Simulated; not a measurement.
Ti2TlSb: from a trial structure to a relaxed crystal

Level of theory: DFT PBE, scalar-relativistic, plane waves, PAW. Cutoff 420 eV, Γ-centred k mesh, Gaussian smearing, no spin polarisation in the final step.

Ti2TlSb was placed on the sites of a reported KAlO2 cell (Fd-3m, No. 227), with Tl in place of K, Sb in place of Al, Ti in place of O, at a guessed volume.

```xyz
8
Lattice="0.0000 4.2273 4.2273 4.2273 0.0000 4.2273 4.2273 4.2273 0.0000" Properties=species:S:1:pos:R:3 pbc="T T T"
Ti    5.2841    5.2841    5.2841
Ti    5.2841    3.1705    3.1705
Ti    3.1705    3.1705    5.2841
Ti    3.1705    5.2841    3.1705
Tl    0.0000    0.0000    0.0000
Tl    2.1136    2.1136    2.1136
Sb    6.3409    6.3409    6.3409
Sb    4.2273    4.2273    4.2273
```

Cell and atoms relax at zero pressure; the relaxation can't lower the symmetry of the start. After a coarse first stage the cell is made exact in the group found at 0.06 Å.

The zero of energy is the elements' standard structures at the same level; no fitted shifts are applied.

Question: Which crystal results?

Answer: It keeps Fd-3m (No. 227). Conventional cell: a = 11.792 Å. Around Ti lie 2 Sb at 2.55 Å; around Tl lie 12 Ti at 4.89 Å, 4 Sb at 5.11 Å and 4 Tl at 5.11 Å (next Sb at 5.90 Å); Sb is coordinated by 4 Ti at 2.55 Å.

```xyz
8
Lattice="0.0000 5.8960 5.8960 5.8960 0.0000 5.8960 5.8960 5.8960 0.0000" Properties=species:S:1:pos:R:3 pbc="T T T"
Ti    7.3700    7.3700    7.3700
Ti    7.3700    4.4220    4.4220
Ti    4.4220    4.4220    7.3700
Ti    4.4220    7.3700    4.4220
Tl    0.0000    0.0000    0.0000
Tl    2.9480    2.9480    2.9480
Sb    8.8439    8.8439    8.8439
Sb    5.8960    5.8960    5.8960
```

Question: What are its volume, energy, density and gap?

Answer: The volume per atom is 51.24 Å³, the density is 3.42 g/cm³ and the energy over the elements is 1.66 eV/atom. The gap on the 6×6×6 mesh is 0 eV (a metal).

The final run used a 6×6×6 mesh on its 8-atom cell and 0.10 eV smearing. For metals, differences of a few meV/atom aren't resolved. Spin–orbit coupling is left out. Symmetry constrained the relaxation, so the result can be a saddle point. The steps took roughly 5 core-minutes in all.